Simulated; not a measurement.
## Structure relaxation of BW

The calculation used DFT PBE, scalar-relativistic, plane waves, PAW. Cutoff 420 eV, Γ-centred k mesh, Gaussian smearing, no spin polarisation in the final step.

BW was placed on the zinc blende structure type (F-43m, No. 216), with B in place of Zn, W in place of S, at a guessed volume.

```yaml
crystal:
  lattice:
    - [0.00000, 2.22245, 2.22245]
    - [2.22245, 0.00000, 2.22245]
    - [2.22245, 2.22245, 0.00000]
  atoms:
    - { symbol: B, position: [0.00000, 0.00000, 0.00000] }
    - { symbol: W, position: [0.75000, 0.75000, 0.75000] }
```

Steps on the 6×6×6 mesh (2 atoms). 5 of 6 steps are shown, and the free energy counts from the last. Trial steps that were taken back and renewals of the plane-wave basis can be among the rows.

```csv
step,ΔF (meV/atom),V (Å³/atom),P (GPa)
1,629.4,10.98,78.20
2,113.0,12.66,25.76
3,14.4,13.69,6.39
4,6.3,14.07,0.84
6,0.0,14.13,0.39
```

A final relaxation ran on a 20×20×20 mesh. The relaxed crystal, F-43m (No. 216):

Space group F-43m (No. 216). a = 4.846 Å, b = 4.846 Å, c = 4.846 Å, α = 90.00°, β = 90.00°, γ = 90.00°
```csv
atom,site,symmetry,x,y,z
B,4a,-43m,0.0000,0.0000,0.0000
W,4c,-43m,0.2500,0.2500,0.2500
```

```json
{
 "Volume per atom": "14.22 Å³",
 "Density": "11.36 g/cm³",
 "Energy over the elements": "0.91 eV/atom",
 "Gap on the 20×20×20 mesh": "0 eV (a metal)"
}
```

Formation energies are uncorrected and refer to the elements' standard structures at the same level.

The final run used a 20×20×20 mesh on its 2-atom cell and 0.10 eV smearing. The k mesh leaves about 4 meV/atom of noise in metals. Spin–orbit coupling is left out.

Symmetry constrained the relaxation, so the result can be a saddle point.

Cost: 5 timed runs behind this needed 0.82 to 44 s of wall time each (median 3.5 s), on 1 to 8 threads (processor not recorded). Of these: PBE single point, 1.2 s on one thread; PBE cell relaxation (2 runs), 5.3 to 44 s each on one thread. Launch command of the longest: `dft run input.yaml --threads 1 --pin off --max-ram 2560MiB --backend cpu --events-out ev --progress --plain --runs-dir out`. The times give a sense of scale, and aren't a controlled comparison. The program was a development build.
